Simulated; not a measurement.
# Energy ranking of SmZn structures

All numbers below come from an electronic-structure code, DFT PBE, scalar-relativistic, plane waves, PAW, and for the lanthanide a 4f-in-core norm-conserving potential. Settings: cutoff 690 eV, Γ-centred meshes spaced at most about 0.3 Å⁻¹, and about 0.25 Å⁻¹ or finer for metals (2π included), Gaussian smearing. No spin polarisation.

The zero of energy is the elements' standard structures at the same level; no fitted shifts are applied.

Temperature and zero-point effects are left out. Larger cells and other orderings weren't all tried, so the list isn't exhaustive.

Invented guesses and database cells were relaxed alike, and ends that match in structure were merged. ΔE counts from the first row. Coordination counts all near atoms (those within 1.25 times the shortest distance at each site; a plus sign parts nearer from farther groups). The ends were matched against large subsets of the Crystallography Open Database and the Materials Project, so a missing match doesn't prove that a structure is unreported.

```tsv
#	reached from	type and space group	atoms	Å³/atom	coordination	ΔE (meV/atom)	gap on mesh (eV)	in databases
1	a cell as deposited in COD	caesium chloride, Pm-3m (No. 221)	2	23.8	Sm 8+6, Zn 8+6	0	0.00	COD
2	ZrAg type (P4/nmm)	P4/nmm (No. 129)	4	25.0	Sm 5+5, Zn 9+1	212	0.00	no match
3	HfSc type (P-6m2)	P-6m2 (No. 187)	2	25.8	Sm 6+6, Zn 6+6	284	0.00	no match
```

The lowest: Space group Pm-3m (No. 221), cubic, a = 3.625 Å. Around Sm lie 8 Zn at 3.14 Å and 6 Sm at 3.62 Å; Zn has 8 Sm at 3.14 Å and 6 Zn at 3.62 Å. Its energy over the elements is −0.34 eV/atom. It is a structure that the Crystallography Open Database (COD) lists.

```cif
data_structure
_symmetry_space_group_name_H-M 'Pm-3m'
_symmetry_Int_Tables_number 221
_cell_length_a 3.6250
_cell_length_b 3.6250
_cell_length_c 3.6250
_cell_angle_alpha 90.000
_cell_angle_beta 90.000
_cell_angle_gamma 90.000
_cell_volume 47.63
loop_
_atom_site_label
_atom_site_type_symbol
_atom_site_symmetry_multiplicity
_atom_site_Wyckoff_symbol
_atom_site_fract_x
_atom_site_fract_y
_atom_site_fract_z
_atom_site_occupancy
Sm1 Sm 1 b 0.50000 0.50000 0.50000 1
Zn1 Zn 1 a 0.00000 0.00000 0.00000 1
```

The second: Space group P4/nmm (No. 129), tetragonal, a = 3.860 Å, c = 6.718 Å. Around Sm lie 5 Zn at 3.03–3.07 Å, 4 Sm at 3.55 Å, 1 Zn at 3.69 Å and 4 Sm at 3.86 Å; Zn has 5 Sm at 3.03–3.07 Å, 4 Zn at 3.17 Å, 1 Sm at 3.69 Å and 4 Zn at 3.86 Å. Counting all near atoms, the first has Sm 8+6, Zn 8+6 and the second has Sm 5+5, Zn 9+1. Cells relaxed within their symmetry can be saddle points. Some candidate types were left out of the draw beforehand, so a known form may be missing.

The lanthanide is trivalent by construction, without f bands, f moments or other valences. The reference runs of the other elements, and any phases without the lanthanide, used 420 eV, which shifts energies against them by under 10 meV/atom. The lanthanide's reference is the lowest of its hcp, dhcp and fcc cells.
